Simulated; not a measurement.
# YbO: quadrupole couplings from first principles

```xyz
4
Lattice="3.7505 0.0000 0.0000 -1.8753 3.2480 0.0000 0.0000 0.0000 5.8396" Properties=species:S:1:pos:R:3 pbc="T T T"
Yb    0.0000    2.1654   -0.0333
Yb    1.8753    1.0827    2.8865
O     0.0000    2.1654    2.2290
O     1.8753    1.0827    5.1488
```

Atom numbers follow the list: Yb1, Yb2, O3, O4.

The structure comes from a relaxation in the same program, started in the wurtzite type, and has space group P6_3mc. Whether it is a known phase or the ground state wasn't checked.

Semilocal functionals without a Hubbard term describe localised f shells poorly; where the shell is localised, the real material differs.

Levels of theory: DFT, PBE, all-electron PAW with datasets made for the crystal, scalar-relativistic; DFT, PBE, PAW with the program's default frozen-core files, scalar-relativistic.

For the crystal-made all-electron datasets (AE datasets): a Γ-centred 11×11×6 k mesh, Fermi–Dirac smearing of 0.03 eV, cutoff 360 eV (chosen by the program for this cell), no spin polarisation. PAW takes a cutoff of 420 eV at this cell. The runs share mesh, smearing and spin set-up.

No spin–orbit coupling: at heavy atoms the gradients can be off by tens of per cent for that reason.

Vzz is the principal value of largest size of the traceless field-gradient tensor, in 10²¹ V/m², and η = (Vxx − Vyy)/Vzz with |Vzz| ≥ |Vyy| ≥ |Vxx|.

| site | site symmetry | Vzz (η), AE datasets | Vzz (η), PAW |
| --- | --- | --- | --- |
| Yb1 | 3m. | 3.95 (η = 0.00) | 3.95 (η = 0.00) |
| O3 | 3m. | 0.45 (η = 0.00) | 0.45 (η = 0.00) |

Cost: of two timed runs behind this (inputs of 4 atoms), the shorter took 68 s of wall time and the longer 2.4 min, on one thread of Arm Neoverse V2. Launch command: `dft run input.yaml --threads 1 --pin off --max-ram 3072MiB --backend cpu --events-out ev --progress --plain --runs-dir out`. The hosts were shared with other jobs. The program was a development build.
